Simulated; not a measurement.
# GaAs: relaxing the atoms and single point, part 2 of 2

Aim: for GaAs, 2 runs in a chain (relaxing the atoms and single point).

unnamed code; DFT PBE, scalar-relativistic, plane waves, PAW, and further levels as typed in the inputs. The steps go on from the part before.

### Step 3. Single point: HSE06 with spin-orbit coupling, mesh 6×6×6

It takes the final geometry of step 2.

Contents of input.yaml:

```yaml
crystal:
  lattice:
    - [0.0125622221, 2.8516244445, 2.8516244445]
    - [2.8516244445, 0.0125622221, 2.8516244445]
    - [2.8516244445, 2.8516244445, 0.0125622221]
  atoms:
    - { symbol: Ga, position: [0.000300381, 0.000300381, 0.000300381] }
    - { symbol: As, position: [0.249699619, 0.249699619, 0.249699619] }
scf:
  occupations: { method: gaussian, width: 0.01 }
  n_extra_bands: 8
output:
  eigenvalues: true
  eigenstates:
    kpoints: [[0, 0, 0], [0.5, 0.5, 0.5], [0.5, 0.5, 0]]
    e_range: [-5, 5]
hamiltonian:
  xc: hse06
  pseudopotentials: { kind: paw_fr }
kpoints:
  mp_grid: { grid: [6, 6, 6] }
magnetization:
  noncollinear: true
  spin_orbit: true
```

Started as:

```
dft run input.yaml --threads 8 --pin off --max-ram 16384MiB --backend cpu --events-out ev --progress --plain --runs-dir out
```

Output:

```text
Warning: RAYON_NUM_THREADS=8 ignored (pool sized by the plan → 8); use --threads N
scf.n_extra_bands = 8 over 28 filled bands (N_el = 28.0): the run solves 36 bands
Engine: dft, aarch64-unknown-linux-gnu
Pseudopotentials: kind: paw_fr
Pseudopotential: Ga, paw_fr, valence charge 13, recommended cutoff 420 eV (normal), Ga.paw#standard-fr
Pseudopotential: As, paw_fr, valence charge 15, recommended cutoff 420 eV (normal), As.paw#standard-fr
Functional definition: HSE06
  parameter a = 0.25
  parameter omega = 0.11/bohr
  exchange = pbe_x - a*pbe_x_sr(omega) + a*exact_x_sr(omega)
  correlation = pbe_c
non-collinear run that drives no moment, with spin-orbit: no starting moment large enough to seed its density (crystal.atoms[].spin), no starting occupations that ask for one, no magnetisation constraint and no magnetic field, so the semilocal B_xc is pinned to zero
Crystal: 2 atoms, lattice volume = 46.071 Å³
Basis set: ecut = 420 eV, 893 PW (Γ)
Bands: 36, of which v1, the nominal top of the filled ones, is band 28 counted from 1 (27 counted from 0)
Symmetry: 6 space group operations + 6 with time reversal
Magnetic group: BNS 160.66 (UNI 1296), of the structure as read, at distance tolerance 3.6e-5 Å
k-points: 32 of 216 (time reversal used)
Projection manifold: j_resolved (fully-relativistic pseudo-atomic orbitals)
Non-local potential: Ga, projectors of the file, l = 0: 2, l = 1: 4, l = 2: 6, l = 3: 2
Non-local potential: As, projectors of the file, l = 0: 2, l = 1: 4, l = 2: 6, l = 3: 2
PAW form: soft (Blöchl's): semilocal exchange-correlation on the pseudo side does not see the compensation charge
PAW frozen core: Ga, regenerated for the run's functional, and the local potential with it (the file was generated under x = pbe(κ = 0.804, μ = 0.2195149727645171), c = pbe(β = 0.06672455060314922))
PAW frozen core: As, regenerated for the run's functional, and the local potential with it (the file was generated under x = pbe(κ = 0.804, μ = 0.2195149727645171), c = pbe(β = 0.06672455060314922))
PAW one-centre angular grid: Ga, 590 points (default); XC on 96 Gauss nodes
PAW one-centre angular grid: As, 590 points (default); XC on 187 of its mesh's 2695 points in the sphere
Initial density: superposition of atomic densities (chi_scale 0.1, normalization cell, long waves kept (reshape's long-wave potential 0.00 eV rms))
Initial wavefunctions: pseudopotential atomic-orbital guess
Functional: x = pbe(κ = 0.804, μ = 0.2195149727645171), c = pbe(β = 0.06672455060314922), warm-up for x = pbe(κ = 0.804, μ = 0.2195149727645171) + 0.25 (exact − pbe) at short range (hse, ω = 0.20786987370883472 Å⁻¹), c = pbe(β = 0.06672455060314922); HSE06 as pw.x's `hse` composes it (authors' and Libxc's form: `xc: wpbeh`)
SCF iter   1: F=—  HF=-8639.974013 eV  |F-HF|=—  |Δ(HF+E_count)|=         —  Δρ=3.63e-2  dr2=3.53e-1  dr2_m=0.00e0 (ungated)  ethr=1.00e-1  |M|=0.00e0 ∫|m|=0.00e0 μB  |m|>n=0.0e0 m-floor=0.0e0 τ_xc=0.0e0  β_m=0.30  ⟨swp⟩=4.7  Hψ=3947  notcnv=0
preconditioner: auto → none  [insulator: Δε(μ)=0.223 eV  Ē_g=15.671 eV  σ=0.010 eV  W_gap=1.00  n_scr=14 (ndim 8)  ℏωp=23.2 eV  f_vac=0.002  D(μ)=0.00/eV (n_scr^D=0)]
SCF iter   2: F=—  HF=-8640.065124 eV  |F-HF|=—  |Δ(HF+E_count)|=   9.11e-2  Δρ=2.61e-2  dr2=2.00e-1  dr2_m=0.00e0 (ungated)  ethr=1.26e-3  |M|=0.00e0 ∫|m|=0.00e0 μB  |m|>n=0.0e0 m-floor=0.0e0 τ_xc=0.0e0  β_m=0.65  ⟨swp⟩=4.5  Hψ=3068  notcnv=0  defer=2
iter 3 solved again at ethr=5.95e-5 eV; its pass at ethr=7.15e-4 eV (dr2=1.67e-2 eV) is discarded
SCF iter   3: F=—  HF=-8640.044847 eV  |F-HF|=—  |Δ(HF+E_count)|=   2.03e-2  Δρ=6.85e-3  dr2=1.70e-2  dr2_m=0.00e0 (ungated)  ethr=5.95e-5  |M|=0.00e0 ∫|m|=0.00e0 μB  |m|>n=0.0e0 m-floor=0.0e0 τ_xc=0.0e0  β_m=0.54  ⟨swp⟩=2.8  Hψ=4997  notcnv=0  defer=2
SCF iter   4: F=—  HF=-8640.037180 eV  |F-HF|=—  |Δ(HF+E_count)|=   7.67e-3  Δρ=2.72e-3  dr2=3.32e-3  dr2_m=0.00e0 (ungated)  ethr=5.95e-5  |M|=0.00e0 ∫|m|=0.00e0 μB  |m|>n=0.0e0 m-floor=0.0e0 τ_xc=0.0e0  β_m=0.67  ⟨swp⟩=3.1  Hψ=2634  notcnv=0  defer=1
SCF iter   5: F=—  HF=-8640.036443 eV  |F-HF|=—  |Δ(HF+E_count)|=   7.37e-4  Δρ=1.16e-3  dr2=3.85e-4  dr2_m=0.00e0 (ungated)  ethr=1.18e-5  |M|=0.00e0 ∫|m|=0.00e0 μB  |m|>n=0.0e0 m-floor=0.0e0 τ_xc=0.0e0  β_m=0.77  ⟨swp⟩=3.5  Hψ=2660  notcnv=0  defer=6
SCF iter   6: F=—  HF=-8640.036414 eV  |F-HF|=—  |Δ(HF+E_count)|=   2.91e-5  Δρ=1.11e-4  dr2=5.89e-6  dr2_m=0.00e0 (ungated)  ethr=1.38e-6  |M|=0.00e0 ∫|m|=0.00e0 μB  |m|>n=0.0e0 m-floor=0.0e0 τ_xc=0.0e0  β_m=0.73  ⟨swp⟩=3.3  Hψ=2996  notcnv=0  defer=4
SCF iter   7: F=-8640.036413 eV  HF=-8640.036414 eV  |F-HF|=5.55e-7  |Δ(HF+E_count)|=   1.71e-7  Δρ=8.20e-5  dr2=2.31e-6  dr2_m=0.00e0 (ungated)  ethr=2.10e-8  |M|=0.00e0 ∫|m|=0.00e0 μB  |m|>n=0.0e0 m-floor=0.0e0 τ_xc=0.0e0  ⟨swp⟩=4.0  Hψ=3346  notcnv=0
SCF 1 stopped early in 7 iterations: F = -8640.036413 eV  dr2 = 2.31e-6
Projection manifold: j_resolved (fully-relativistic pseudo-atomic orbitals)
Initial density: handed on by an earlier stage of this run
Initial wavefunctions: those handed on with the density
Functional: x = pbe(κ = 0.804, μ = 0.2195149727645171) + 0.25 (exact − pbe) at short range (hse, ω = 0.20786987370883472 Å⁻¹), c = pbe(β = 0.06672455060314922); HSE06 as pw.x's `hse` composes it (authors' and Libxc's form: `xc: wpbeh`)
Exchange kernel: α = 0.2500, screened, ω = 0.2079 Å⁻¹, Wigner–Seitz truncation, v(0) = 1046.6587 eV·Å³, q-mesh 6×6×6, nearest image of the exchange supercell L = 24.09 Å, pair-density grid 15×15×15, without the augmentation charges, whose exchange is taken in its separable form by FFT convolution over the k-point mesh (sized by the pseudopotential files, 24×24×24 at the most), smooth part of the exact exchange by density-matrix convolution
Frozen-core exchange: fock
SCF iter   1: F=—  HF=-8640.250742 eV  |F-HF|=—  |Δ(HF+E_count)|=         —  Δρ=1.28e-2  dr2=2.92e-2  dr2_m=0.00e0 (ungated)  ethr=8.26e-8  |M|=0.00e0 ∫|m|=0.00e0 μB  |m|>n=0.0e0 m-floor=0.0e0 τ_xc=0.0e0  β_m=0.30  ⟨swp⟩=7.5  Hψ=6119  notcnv=0
preconditioner: auto → none  [insulator: Δε(μ)=1.011 eV  Ē_g=18.099 eV  σ=0.010 eV  W_gap=1.00  n_scr=14 (ndim 8)  ℏωp=23.2 eV  f_vac=0.084  D(μ)=0.00/eV (n_scr^D=0)]
SCF iter   2: F=—  HF=-8640.235415 eV  |F-HF|=—  |Δ(HF+E_count)|=   1.53e-2  Δρ=5.56e-3  dr2=1.28e-2  dr2_m=0.00e0 (ungated)  ethr=8.26e-8  |M|=0.00e0 ∫|m|=0.00e0 μB  |m|>n=0.0e0 m-floor=0.0e0 τ_xc=0.0e0  β_m=0.38  ⟨swp⟩=5.0  Hψ=4790  notcnv=0
SCF iter   3: F=—  HF=-8640.230978 eV  |F-HF|=—  |Δ(HF+E_count)|=   4.44e-3  Δρ=2.68e-3  dr2=2.07e-3  dr2_m=0.00e0 (ungated)  ethr=8.26e-8  |M|=0.00e0 ∫|m|=0.00e0 μB  |m|>n=0.0e0 m-floor=0.0e0 τ_xc=0.0e0  β_m=0.56  ⟨swp⟩=4.1  Hψ=4362  notcnv=0
SCF iter   4: F=—  HF=-8640.240545 eV  |F-HF|=—  |Δ(HF+E_count)|=   9.57e-3  Δρ=1.58e-3  dr2=6.64e-4  dr2_m=0.00e0 (ungated)  ethr=8.26e-8  |M|=0.00e0 ∫|m|=0.00e0 μB  |m|>n=0.0e0 m-floor=0.0e0 τ_xc=0.0e0  β_m=0.56  ⟨swp⟩=4.8  Hψ=4497  notcnv=0
SCF iter   5: F=—  HF=-8640.240334 eV  |F-HF|=—  |Δ(HF+E_count)|=   2.11e-4  Δρ=4.76e-4  dr2=1.19e-4  dr2_m=0.00e0 (ungated)  ethr=8.26e-8  |M|=0.00e0 ∫|m|=0.00e0 μB  |m|>n=0.0e0 m-floor=0.0e0 τ_xc=0.0e0  β_m=0.59  ⟨swp⟩=4.0  Hψ=3952  notcnv=0
SCF iter   6: F=—  HF=-8640.240302 eV  |F-HF|=—  |Δ(HF+E_count)|=   3.19e-5  Δρ=2.11e-4  dr2=3.39e-5  dr2_m=0.00e0 (ungated)  ethr=8.26e-8  |M|=0.00e0 ∫|m|=0.00e0 μB  |m|>n=0.0e0 m-floor=0.0e0 τ_xc=0.0e0  β_m=0.79  ⟨swp⟩=3.0  Hψ=2304  notcnv=0
SCF iter   7: F=-8640.240420 eV  HF=-8640.240425 eV  |F-HF|=4.80e-6  |Δ(HF+E_count)|=   1.23e-4  Δρ=1.55e-4  dr2=7.10e-6  dr2_m=0.00e0 (ungated)  ethr=6.07e-8  |M|=0.00e0 ∫|m|=0.00e0 μB  |m|>n=0.0e0 m-floor=0.0e0 τ_xc=0.0e0  ⟨swp⟩=4.1  Hψ=3420  notcnv=0
SCF 2 stopped early in 7 iterations: F = -8640.240420 eV  dr2 = 7.10e-6
hybrid outer 1: dexx = +1.069e-2 eV, tail = 8.30e-5 eV
Projection manifold: j_resolved (fully-relativistic pseudo-atomic orbitals)
Exchange kernel: α = 0.2500, screened, ω = 0.2079 Å⁻¹, Wigner–Seitz truncation, v(0) = 1046.6587 eV·Å³, q-mesh 6×6×6, nearest image of the exchange supercell L = 24.09 Å, pair-density grid 15×15×15, without the augmentation charges, whose exchange is taken in its separable form by FFT convolution over the k-point mesh (sized by the pseudopotential files, 24×24×24 at the most), smooth part of the exact exchange by density-matrix convolution
Frozen-core exchange: fock
SCF iter   1: F=—  HF=-8640.240532 eV  |F-HF|=—  |Δ(HF+E_count)|=         —  Δρ=6.34e-5  dr2=1.45e-6  dr2_m=0.00e0 (ungated)  ethr=1.48e-6  |M|=0.00e0 ∫|m|=0.00e0 μB  |m|>n=0.0e0 m-floor=0.0e0 τ_xc=0.0e0  β_m=0.30  ⟨swp⟩=3.5  Hψ=2543  notcnv=0
preconditioner: auto → none  [insulator: Δε(μ)=1.116 eV  Ē_g=17.930 eV  σ=0.010 eV  W_gap=1.00  n_scr=14 (ndim 8)  ℏωp=23.2 eV  f_vac=0.084  D(μ)=0.00/eV (n_scr^D=0)]
SCF iter   2: F=—  HF=-8640.240536 eV  |F-HF|=—  |Δ(HF+E_count)|=   3.51e-6  Δρ=4.42e-5  dr2=5.81e-7  dr2_m=0.00e0 (ungated)  ethr=4.08e-9  |M|=0.00e0 ∫|m|=0.00e0 μB  |m|>n=0.0e0 m-floor=0.0e0 τ_xc=0.0e0  β_m=0.30  ⟨swp⟩=4.1  Hψ=3854  notcnv=0
SCF iter   3: F=—  HF=-8640.240536 eV  |F-HF|=—  |Δ(HF+E_count)|=   1.12e-7  Δρ=3.64e-5  dr2=3.67e-7  dr2_m=0.00e0 (ungated)  ethr=1.79e-9  |M|=0.00e0 ∫|m|=0.00e0 μB  |m|>n=0.0e0 m-floor=0.0e0 τ_xc=0.0e0  β_m=0.59  ⟨swp⟩=3.0  Hψ=2254  notcnv=0
iter 4 solved again at ethr=2.10e-11 eV; its pass at ethr=1.02e-9 eV (dr2=5.87e-9 eV) is discarded
SCF iter   4: F=-8640.240536 eV  HF=-8640.240536 eV  |F-HF|=3.41e-9  |Δ(HF+E_count)|=   8.57e-8  Δρ=5.26e-6  dr2=1.43e-8  dr2_m=0.00e0 (ungated)  ethr=2.10e-11  |M|=0.00e0 ∫|m|=0.00e0 μB  |m|>n=0.0e0 m-floor=0.0e0 τ_xc=0.0e0  ⟨swp⟩=4.0  Hψ=5128  notcnv=0  defer=17
SCF 3 converged in 4 iterations: F = -8640.240536 eV  dr2 = 1.43e-8
hybrid outer 2: dexx = +1.782e-6 eV, tail = 7.09e-8 eV, Δε = 2.69e-3 eV (about 1.21e-4 eV left of the loop's levels)
NSCF: frozen V_eff on 3 k-points
hybrid SCF converged: 2 outer / 11 inner (+7 warm-up), last move |dexx| = 1.78e-6 eV, tail = 7.09e-8 eV
Magnetization: |M| = 0.0000 μB,  M = (+0.0000, +0.0000, +0.0000) μB
Absolute magnetization: 0.0000 μB (∫|m|)
  site 0: m = (+0.0000, +0.0000, +0.0000) μB, |m| = 0.0000 μB  (R = 1.02 Å)
  site 1: m = (+0.0000, +0.0000, +0.0000) μB, |m| = 0.0000 μB  (R = 1.02 Å)
Free energy (F): -8640.240536 eV
Frozen-core exchange: fock
Harris-Foulkes:  -8640.240536 eV  (|F-HF|=3.41e-9)
Internal energy: -8640.240536 eV  (E = F + TS)
E sigma→0 (E₀):  -8640.240536 eV
Fermi energy:    8.215332 eV
--- Per-component energies (eV) ---
  E_band       = -393.711018
  E_kinetic    = 217.223139
  E_local      = -3948.201239  (includes V_loc(G=0)·N_el)
  E_nonlocal   = -244.230069
  E_hartree    = 1990.761668
  E_xc         = -119.149844
  E_vxc        = -109.692207  (∫ρ·V_xc dr)
  E_exx        = -109.282772  (= α·E_x^exact, valence–valence)
  E_paw        = -3745.508475  (= ΣΔE_a)
  E_vpaw       = -71.767705  (= ΣTr[D̂ρ^β])
  E_aug_tail   = -0.000109  (compensation charges beyond the density's cutoff)
  E_ewald      = -2681.206311
  E_core_change = -0.646524  (= ΣΔE_core)
  E_smearing   = -0.000000  (= −TS)
  E_closure    = -0.000000  (closes the sum)
  Σ components = -8640.240536   (vs F -8640.240536, Δ=0.00e0)
--- Band table (eV; the first three rows and the last of 32) ---
  k-point 0: bands = ["-31.4461", "-31.4461", "-31.4450", "-31.4450", "-30.7041", "-30.7041", "-30.6977", "-30.6977", "-30.6972", "-30.6972", "-10.1402", "-10.1402", "-10.1402", "-10.1402", "-9.6936", "-9.6936", "-9.6428", "-9.6428", "-9.6426", "-9.6426", "-6.2878", "-6.2878", "7.2748", "7.2748", "7.6234", "7.6234", "7.6571", "7.6571", "8.7736", "8.7736", "11.9109", "11.9109", "12.0891", "12.0891", "12.1313", "12.1313"]
  k-point 1: bands = ["-31.4460", "-31.4460", "-31.4449", "-31.4449", "-30.7040", "-30.7040", "-30.6977", "-30.6976", "-30.6970", "-30.6970", "-10.1426", "-10.1423", "-10.1416", "-10.1366", "-9.6944", "-9.6941", "-9.6477", "-9.6477", "-9.6416", "-9.6361", "-5.9509", "-5.9509", "4.7477", "4.7488", "7.0017", "7.0043", "7.2361", "7.2390", "9.8619", "9.8629", "12.5354", "12.5381", "12.6792", "12.6798", "13.0076", "13.0089"]
  k-point 2: bands = ["-31.4459", "-31.4458", "-31.4446", "-31.4446", "-30.7036", "-30.7036", "-30.6976", "-30.6976", "-30.6967", "-30.6967", "-10.1478", "-10.1475", "-10.1395", "-10.1346", "-9.6948", "-9.6944", "-9.6567", "-9.6566", "-9.6338", "-9.6283", "-5.0719", "-5.0719", "1.8034", "1.8037", "6.4225", "6.4233", "6.6493", "6.6518", "9.4247", "9.4252", "12.9784", "12.9786", "13.0848", "13.0855", "15.6920", "15.6923"]
  k-point 31: bands = ["-31.4454", "-31.4454", "-31.4448", "-31.4448", "-30.7034", "-30.7034", "-30.6972", "-30.6972", "-30.6969", "-30.6969", "-10.1500", "-10.1500", "-10.1362", "-10.1362", "-9.6941", "-9.6941", "-9.6601", "-9.6601", "-9.6275", "-9.6275", "-4.4510", "-4.4510", "0.4037", "0.4037", "6.2352", "6.2352", "6.4601", "6.4601", "9.2815", "9.2815", "12.9556", "12.9556", "13.0371", "13.0371", "16.1633", "16.1633"]
```

Wall time 2.1 min (8 threads of Arm Neoverse N1, shared host); peak memory 3.3 GiB.

### Step 4. The runs side by side

What follows sums up all 2 parts.

```
step                           level  k mesh  volume (Å³/atom)  pressure (GPa)  energy (eV)  gap on the mesh (eV)     time
   2                             PBE   8×8×8             23.04             1.8    -8639.848                   n/a    3.9 s
   3  HSE06 with spin-orbit coupling   6×6×6             23.04             n/a    -8640.241                  1.12  2.1 min
```

Totals of different systems or levels have different zeros; only balanced differences at one level mean anything.

In words: The rows set the runs side by side; convergence of the settings was not tested in this session.
